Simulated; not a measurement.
**SiO2 at a changed volume: 17O nuclear quadrupole resonance**

Cell: an entry of the Crystallography Open Database (COD; perhaps a calculated or model structure), relaxed with PBE at fixed cell and then changed (volume scaled by 1.04).

```yaml
crystal:
  lattice:
    - [7.18330, 0.00000, 0.00000]
    - [0.00000, 7.31501, 0.00000]
    - [0.00000, 0.00000, 7.39606]
  atoms:
    - { symbol: Si, position: [0.50014, 0.49964, 0.46047] }
    - { symbol: Si, position: [0.99986, 0.50036, 0.96047] }
    - { symbol: Si, position: [0.49986, 0.99964, 0.03953] }
    - { symbol: Si, position: [0.00014, 0.00036, 0.53953] }
    - { symbol: Si, position: [0.70823, 0.75035, 0.74955] }
    - { symbol: Si, position: [0.79177, 0.24965, 0.24955] }
    - { symbol: Si, position: [0.29177, 0.25035, 0.75045] }
    - { symbol: Si, position: [0.20823, 0.74965, 0.25045] }
    - { symbol: O, position: [0.57682, 0.67010, 0.58529] }
    - { symbol: O, position: [0.92318, 0.32990, 0.08529] }
    - { symbol: O, position: [0.42318, 0.17010, 0.91471] }
    - { symbol: O, position: [0.07682, 0.82990, 0.41471] }
    - { symbol: O, position: [0.16572, 0.08022, 0.67152] }
    - { symbol: O, position: [0.33428, 0.91978, 0.17152] }
    - { symbol: O, position: [0.83428, 0.58022, 0.82848] }
    - { symbol: O, position: [0.66572, 0.41978, 0.32848] }
    - { symbol: O, position: [0.07563, 0.66999, 0.08679] }
    - { symbol: O, position: [0.42437, 0.33001, 0.58679] }
    - { symbol: O, position: [0.92437, 0.16999, 0.41321] }
    - { symbol: O, position: [0.57563, 0.83001, 0.91321] }
    - { symbol: O, position: [0.66630, 0.07890, 0.17097] }
    - { symbol: O, position: [0.83370, 0.92110, 0.67097] }
    - { symbol: O, position: [0.33370, 0.57890, 0.32903] }
    - { symbol: O, position: [0.16630, 0.42110, 0.82903] }
```

Sites (sets of like atoms) are named by element and the number of their first atom in this list.

Level of theory: DFT, PBE, plane waves and PAW (field gradients read without the response of the frozen cores, which leaves them typically 4 to 6 % off), scalar-relativistic, 420 eV cutoff, Γ-centred 3×3×3 k-points, Fermi–Dirac smearing 0.02 eV.

17O: I = 5/2, Q = -25.58 mb (year-2017 value). Static lattice, zero field.

Task: At which frequencies do the 17O NQR lines lie?

Result: For I = 5/2 and η = 0 the lines are 3|C_Q|/20 and twice that; η pulls their ratio below 2.

```
site                     atoms  V_zz (10²¹ V/m²)  C_Q (MHz)     η  line frequencies (MHz)
  O9  9, 10, 11, 12, 17, 18, …             11.05      -6.83  0.10              1.04, 2.05
 O13            13, 14, 15, 16             11.04      -6.83  0.13              1.04, 2.04
 O21            21, 22, 23, 24             11.03      -6.82  0.13              1.04, 2.04
```

At O9, O13 and O21 V_zz runs parallel to the line that joins its two neighbours (within 2°) in each case.

At this changed cell the PBE pressure is -6 GPa. The atoms aren't relaxed in the changed cell (largest force 0.3 eV/Å).

Hardware: 1 thread of Intel Xeon Platinum 8259CL CPU @ 2.50GHz (Skylake/Cascade Lake) (x86_64; 16 cores open to the job, memory cap 3.0 GiB, no GPU), a shared host with a load of 0.3 a core. Wall time 30 s, CPU time 30 s, peak memory 0.68 GiB.
